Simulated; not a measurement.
## A plane-wave run on K₃As₂H₃

input.yaml

```yaml
crystal:
  lattice:
    - [2.702633, 4.632447, -0.122127]
    - [-2.987156, 4.796716, -0.048978]
    - [-2.979223, 1.53629, 6.631037]
  atoms:
    - { symbol: K, position: [0.469296, 0.006716, 0.47795], spin: 0.125 }
    - { symbol: H, position: [0.494244, 0.494955, 0.99609], spin: 0.125 }
    - { symbol: H, position: [0.98683, 0.492277, 0.989545], spin: 0.125 }
    - { symbol: H, position: [0.491443, 0.02205, 0.983976], spin: 0.125 }
    - { symbol: K, position: [0.056005, 0.9196, 0.233304], spin: 0.125 }
    - { symbol: K, position: [0.929735, 0.179177, 0.723777], spin: 0.125 }
    - { symbol: As, position: [0.735182, 0.492646, 0.266017], spin: 0.125 }
    - { symbol: As, position: [0.2429, 0.504691, 0.730151], spin: 0.125 }
kpoints:
  mp_grid: { grid: [4, 4, 3], shift: [0.0, 0.5, 0.0] }
magnetization:
  spin_polarized: true
scf:
  occupations: { method: fermi_dirac, width: 0.0375 }
  lower_state_search: "off"
  max_iter: 200
hamiltonian:
  pseudopotentials: { kind: paw }
  xc: pbe
basis:
  ecutwfc: 420
  fft_grid_basis: typed
total_charge: -1.0
output:
  forces: true
  stress: true
  eigenvalues: true
  bader: true
  populations: true
  elf: true
  write_potential: true
  volumetric_format: npy
  dos:
    e_range: [-12, 8]
    de: 0.05
    projected: { site_lists: { As: [As], H: [H], K: [K] } }
checkpoint:
  read: saved_state
```

The run starts from an earlier solution of this cell. The state carries no moments; the state need not be the lowest.

Parts of the output:

```
Pseudopotentials: kind: paw
Pseudopotential: K, paw, valence charge 9, recommended cutoff 420 eV (normal), K.paw
Pseudopotential: H, paw, valence charge 1, recommended cutoff 420 eV (normal), H.paw
Pseudopotential: As, paw, valence charge 15, recommended cutoff 420 eV (normal), As.paw
Functional definition: PBE
  exchange = pbe_x(kappa = kappa, mu = beta*pi^2/3)
  correlation = pbe_c(beta = beta)
Crystal: 8 atoms, lattice volume = 177.417 Å³
Basis set: ecut = 420 eV, 3467 PW (Γ), exchange–correlation on 72×80×100 points (8 copies of the dense FFT grid, shifted against one another)
Bands: 39, of which v1, the nominal top of the filled ones, is band 31 counted from 1 (30 counted from 0)
Symmetry: 1 space group operations
Space group: P1 (ITA 1), of the structure as read, at distance tolerance 5.6e-5 Å
Magnetic group: BNS 1.1 (UNI 1), of the structure as read, at distance tolerance 5.6e-5 Å
k-points: 24 of 48 (time reversal used)
Initial density: read from a saved state, or passed on in memory by an earlier SCF of this step, an earlier step, the calling program or the single point that the run made first
Starting moments: Σ|m| = 1 μB on 8 of 8 sites; this step starts from the density that it was given
Functional: x = pbe(κ = 0.804, μ = 0.2195), c = pbe(β = 0.0667)
Magnetization: -0.0001 μB (30.4999 up, 30.5001 down)
Absolute magnetization: 0.0001 μB (∫|ρ↑−ρ↓|, with the PAW one-centre terms)
Spin contamination: 0.0000 ħ² per cell (⟨S²⟩ above its minimum at these occupations)
Per-site moments (μB) at R_I (Å): [(-3.467e-6, 1.2919), (-6.423e-7, 0.9533), (-8.281e-6, 0.9956), (-4.335e-5, 0.9453), (-2.591e-6, 1.1855), (-3.064e-6, 1.2480), (-2.770e-6, 0.9613), (-9.098e-6, 0.9453)]
Free energy (F): -14365.7698 eV
Harris-Foulkes:  -14365.7698 eV  (|F-HF|=1.26e-9)
Internal energy: -14365.7552 eV  (E = F + TS)
E sigma→0 (E₀):  -14365.7625 eV
Entropy (-TS):   -0.0146 eV (-1.823 meV/atom)
Fermi energy:    5.6628 eV
--- Per-component energies (eV) ---
  E_band       = -910.9177
  E_kinetic    = 1011.6466
  E_local      = -6121.9680  (includes V_loc(G=0)·N_el)
  E_nonlocal   = -1299.0664
  E_hartree    = 2907.6823
  E_xc         = -595.2739
  E_vxc        = -693.7456  (∫ρ·V_xc dr)
  E_paw        = -6016.6749  (= ΣΔE_a)
  E_vpaw       = 376.8539  (= ΣTr[D̂ρ^β])
  E_aug_tail   = -0.0028  (compensation charges beyond the density's cutoff)
  E_ewald      = -4252.0980
  E_smearing   = -0.0146  (= −TS)
  E_deformation_potential = -11.0650  (in the stress; not in F)
--- Forces (eV/Å), atoms counted from 1 ---
  atom   1  K      0.0492     0.4291     0.0572
  atom   2  H     -0.0911     0.0477     0.0180
  atom   3  H      0.0573     0.0453    -0.0321
  atom   4  H     -0.1548     0.0404    -0.1967
  atom   5  K      0.4199    -0.7196    -0.5950
  atom   6  K      0.0456    -0.3859     0.8029
  atom   7  As    -0.3396    -0.0085    -1.4042
  atom   8  As     0.0135     0.5513     1.3499
--- Stress (GPa, compression-positive) ---
       -1.8931       0.3773      -0.7327
        0.3773      -2.2025      -0.0223
       -0.7327      -0.0223      -5.9589
  P = ⅓ Tr σ = -3.3515 GPa (-33.515 kbar)
```

Absolute energies hang on the potentials; compare differences alone.

Origin: a cell with some sites substituted, so it need not be a known compound. Caveats: the k mesh is coarse if the cell is a metal; charged cell with a uniform background.

The run behind this (8 atoms in its input) took 94 s (wall time) on one thread (processor not recorded). The program was a development build.
